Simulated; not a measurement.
System: GdB2C2 (parent space group No. 127, strained and rattled), 10 atoms in the cell.

Level of theory: PBE, all-electron LAPW, point nucleus.

k-mesh 3×2×2 Γ-centred; Fermi–Dirac smearing of 0.15 eV; starting moments Gd1 -7, Gd2 7 μB; no spin–orbit coupling.

```xyz
10
Lattice="-0.0059 0.0627 3.5007 5.1721 0.0112 -0.0086 0.0112 5.2702 0.0915" Properties=species:S:1:pos:R:3 pbc="T T T"
Gd    1.1429    0.7123    0.1743
Gd    3.6101    3.3630    0.2323
B     2.8835    5.2685    2.0408
B     4.4038    1.3281    1.9005
B     0.4559    4.0208    2.0348
B     1.8161    2.6583    1.9491
C     1.9156    4.2424    1.9346
C     0.2626    2.5468    1.9688
C     4.4806    5.1078    1.8978
C     2.9115    1.5915    1.9028
```

Forces on the other atoms:

```json
{"atom": "Gd2", "Fx (eV/Å)": "1.437", "Fy (eV/Å)": "-0.277", "Fz (eV/Å)": "-0.173"}
{"atom": "B3", "Fx (eV/Å)": "3.503", "Fy (eV/Å)": "1.950", "Fz (eV/Å)": "-0.655"}
{"atom": "B4", "Fx (eV/Å)": "1.083", "Fy (eV/Å)": "3.670", "Fz (eV/Å)": "0.057"}
{"atom": "B5", "Fx (eV/Å)": "-3.517", "Fy (eV/Å)": "2.171", "Fz (eV/Å)": "-0.533"}
{"atom": "B6", "Fx (eV/Å)": "0.362", "Fy (eV/Å)": "-0.394", "Fz (eV/Å)": "-0.141"}
{"atom": "C7", "Fx (eV/Å)": "-0.019", "Fy (eV/Å)": "-1.535", "Fz (eV/Å)": "0.429"}
{"atom": "C9", "Fx (eV/Å)": "1.458", "Fy (eV/Å)": "-1.753", "Fz (eV/Å)": "0.771"}
{"atom": "C10", "Fx (eV/Å)": "-2.555", "Fy (eV/Å)": "0.076", "Fz (eV/Å)": "0.383"}
```

Question: What forces (eV/Å) act on C8 and Gd1, and what is the pressure?

Answer: C8: (-0.839, -4.175, -0.100); Gd1: (-0.912, 0.267, -0.037). The pressure is 23.12 GPa.

The k-mesh is coarse, so these values belong to this mesh and can lie far from the converged ones. With an open f shell the self-consistent state may not be the lowest one.
